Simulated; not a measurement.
BeSe (NiAs type) was relaxed with 5 functionals, cell and atoms free, the symmetry of the start kept (meshes: PBE 12×12×4, r2SCAN 12×12×4, PBEsol 12×12×4, LDA 12×12×4, HSE06 6×6×4). The calculation is spin-unpolarised, and the structure need not be a phase that has been made.

The PBEsol result:
```cif
data_structure
_symmetry_space_group_name_H-M 'P6_3/mmc'
_symmetry_Int_Tables_number 194
_cell_length_a 3.4825
_cell_length_b 3.4825
_cell_length_c 5.4983
_cell_angle_alpha 90.000
_cell_angle_beta 90.000
_cell_angle_gamma 120.000
_cell_volume 57.75
loop_
_atom_site_label
_atom_site_type_symbol
_atom_site_symmetry_multiplicity
_atom_site_Wyckoff_symbol
_atom_site_fract_x
_atom_site_fract_y
_atom_site_fract_z
_atom_site_occupancy
Be1 Be 2 a 0.00000 0.00000 0.00000 1
Se1 Se 2 c 0.33333 0.66667 0.25000 1
```

It is hexagonal, P6_3/mmc (No. 194); conventional cell a = 3.482 Å, c = 5.498 Å, 14.44 Å³ an atom. Around Be lie 6 Se at 2.44 Å; around Se lie 6 Be at 2.44 Å.

(1) How does the cell change with HSE06?

(2) How does the cell change with PBE?

(3) Held at the r2SCAN cell, what mean stress do LDA and PBE find, and does its sign point to their own minimum?

Results:

(1) a = 3.498 Å, c = 5.515 Å; the volume differs by +1.2 % from PBEsol's. Be has 6 Se at 2.45 Å; Se has 6 Be at 2.45 Å.

(2) a = 3.520 Å, c = 5.546 Å; the volume differs by +3.0 % from PBEsol's. Be is surrounded by 6 Se at 2.46 Å; Se is surrounded by 6 Be at 2.46 Å.

(3) Yes. LDA -4.62 GPa, and its relaxed volume is -5.0 % from r2SCAN's; PBE +0.23 GPa, and its relaxed volume is +0.2 % from r2SCAN's. Compression counts positive, so a positive stress asks for a larger cell.

Wall times with 4 atoms in the input: LDA single point, 3.9 s; PBE band structure, 4.5 s; LDA relaxation, 12 s; PBEsol relaxation, 12 s; PBE relaxation, 16 s; r2SCAN relaxation, 19 s; HSE06 relaxation, 2 min. They ran on 2 threads of Arm Neoverse V1. Launch command: `dft run input.yaml --threads 2 --pin off --max-ram 2211MiB --backend cpu --events-out ev --progress --plain --runs-dir out`. The times give a sense of scale, and aren't a controlled comparison. The hosts were shared, so the times are rough. The program was a development build.
